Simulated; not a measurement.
**PrZn: competing structures**

Computed with DFT PBE, scalar-relativistic, plane waves, PAW, and for the lanthanide a 4f-in-core norm-conserving potential. Settings: cutoff 660 eV, Γ-centred meshes spaced at most about 0.3 Å⁻¹, and about 0.25 Å⁻¹ or finer for metals (2π included), Gaussian smearing. No spin polarisation.

Energies over the elements count from the elements' standard structures at the same level, with no fitted energy shifts.

Temperature and zero-point effects are left out. Only the structures computed here compete, so a lower one can exist.

Invented guesses were relaxed alike, and ends that match in structure were merged. ΔE counts from the first row. Coordination counts all near atoms (those within 1.25 times the shortest distance at each site; a plus sign parts nearer from farther groups). The ends were matched against large subsets of the Crystallography Open Database and the Materials Project, so a missing match doesn't prove that a structure is unreported.

```
#       reached from               type and space group  atoms  Å³/atom    coordination  ΔE (meV/atom)  gap on mesh (eV)        in databases                                                checks
1  DyRh type (Pm-3m)  caesium chloride, Pm-3m (No. 221)      2     25.4  Pr 8+6, Zn 8+6              0              0.00  matches a COD cell  no imaginary mode at Γ (other wave vectors untested)
2  HfTi type (P-6m2)  tungsten carbide, P-6m2 (No. 187)      2     27.5  Pr 6+6, Zn 6+6            272              0.00            no match                                                     -
3   GdS type (Fm-3m)         rock salt, Fm-3m (No. 225)      2     29.8      Pr 6, Zn 6            307              0.00            no match                                                     -
4  AlBi type (F-43m)       zinc blende, F-43m (No. 216)      2     37.7      Pr 4, Zn 4            875              0.00            no match                                                     -
```

The lowest: Space group Pm-3m (No. 221), cubic, a = 3.705 Å. Around Pr lie 8 Zn at 3.21 Å and 6 Pr at 3.71 Å; Zn is surrounded by 8 Pr at 3.21 Å and 6 Zn at 3.71 Å. Its energy over the elements is −0.31 eV/atom. It is a structure that the Crystallography Open Database (COD) lists.

Space group Pm-3m (No. 221). a = 3.705 Å, b = 3.705 Å, c = 3.705 Å, α = 90.00°, β = 90.00°, γ = 90.00°
```
atom  site  symmetry       x       y       z
  Pr    1a      m-3m  0.0000  0.0000  0.0000
  Zn    1b      m-3m  0.5000  0.5000  0.5000
```

The second: Space group P-6m2 (No. 187), hexagonal, a = 3.680 Å, c = 4.696 Å. Pr is surrounded by 6 Zn at 3.17 Å and 6 Pr at 3.68 Å; around Zn lie 6 Pr at 3.17 Å and 6 Zn at 3.68 Å. Counting all near atoms, the first has Pr 8+6, Zn 8+6 and the second has Pr 6+6, Zn 6+6. Shaken at random and relaxed again, row 1 came back. Cells without such a test can be saddle points.

```xyz
2
Lattice="3.6804 0.0000 0.0000 -1.8402 3.1873 0.0000 0.0000 0.0000 4.6964" Properties=species:S:1:pos:R:3 pbc="T T T"
Pr    1.8402    1.0624    2.3482
Zn    0.0000    2.1249    0.0000
```

Some candidate types were left out of the draw beforehand, so a known form may be missing.

The lanthanide is trivalent by construction, without f bands, f moments or other valences. The reference runs of the other elements, and any phases without the lanthanide, used 420 eV, which shifts energies against them by under 10 meV/atom. The lanthanide's reference is the lowest of its hcp, dhcp and fcc cells.
